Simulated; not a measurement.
AgI (wurtzite), relaxed with r2SCAN. It is hexagonal, P6_3mc (No. 186); conventional cell a = 4.651 Å, c = 7.599 Å, 35.59 Å³ an atom. Ag is surrounded by 4 I at 2.85 Å; I is surrounded by 4 Ag at 2.85 Å.

The axes x, y and z are those of this cell:
```yaml
crystal:
  lattice:
    - [4.65087, 0.00000, 0.00000]
    - [-2.32544, 4.02777, 0.00000]
    - [0.00000, 0.00000, 7.59930]
  atoms:
    - { symbol: Ag, position: [0.33333, 0.66667, 0.00000] }
    - { symbol: Ag, position: [0.66667, 0.33333, 0.50000] }
    - { symbol: I, position: [0.33333, 0.66667, 0.37500] }
    - { symbol: I, position: [0.66667, 0.33333, 0.87500] }
```

Unstrained: PBE gives a direct gap of 1.367 eV at Γ. r2SCAN gives a direct gap of 1.861 eV at Γ. HSE06 gives a direct gap of 2.531 eV at Γ. Meshes: PBE 6×6×4, r2SCAN 6×6×4, HSE06 6×6×2. Strains are changes of length per length, and xy shears are angles. After each strain the atoms were relaxed again with r2SCAN within the symmetry that the strain leaves, so tilts or polar shifts that break it weren't tested; points keep the names that they have in the unstrained zone. Calculated for a static, non-magnetic cell.

Q: Estimate what xy shear, engineering strain (angle) +4.11 % does to the gap.

A: PBE: the gap goes from 1.367 to 1.338 eV (-0.029 eV); with r2SCAN the top three valence levels at Γ, grouped 2+1 from the top over 62 meV, become 1+1+1 over 84 meV. r2SCAN: the gap goes from 1.861 to 1.833 eV (-0.028 eV). The r2SCAN energy rises by 0.9 meV an atom.

Q: Apply biaxial -5.97 % in x and y, z held. How far does the gap move, against the unstrained cell?

A: PBE: the gap goes from 1.367 to 1.316 eV (-0.051 eV); with r2SCAN the top three valence levels at Γ, grouped 2+1 from the top over 62 meV, become 2+1 over 146 meV. r2SCAN: the gap goes from 1.861 to 1.810 eV (-0.051 eV). HSE06: the gap goes from 2.531 to 2.449 eV (-0.082 eV). The r2SCAN energy rises by 55.7 meV an atom.

Spin-orbit coupling is left out, which matters wherever the heavy atoms make up the band edges.

The meshes of the hybrids are coarse, so their gaps aren't converged to the digits shown.

The splittings at Γ are without spin-orbit coupling, which regroups them where it is of like size or larger.

Wall time of the runs with 4 atoms in the input: PBE single point (3 runs), 4.1 to 13 s each; r2SCAN single point (3 runs), 8.5 to 20 s each; HSE06 single point (2 runs), 90 s to 5.3 min each. They ran on 4 threads of Intel Xeon at 2.5 GHz (Skylake/Cascade Lake), where recorded. Launch command of the longest: `dft run input.yaml --threads 4 --pin off --max-ram 4608MiB --backend cpu --events-out ev --progress --plain --runs-dir out`. This isn't a like-for-like benchmark. Some hosts were shared, and the program was a development build.
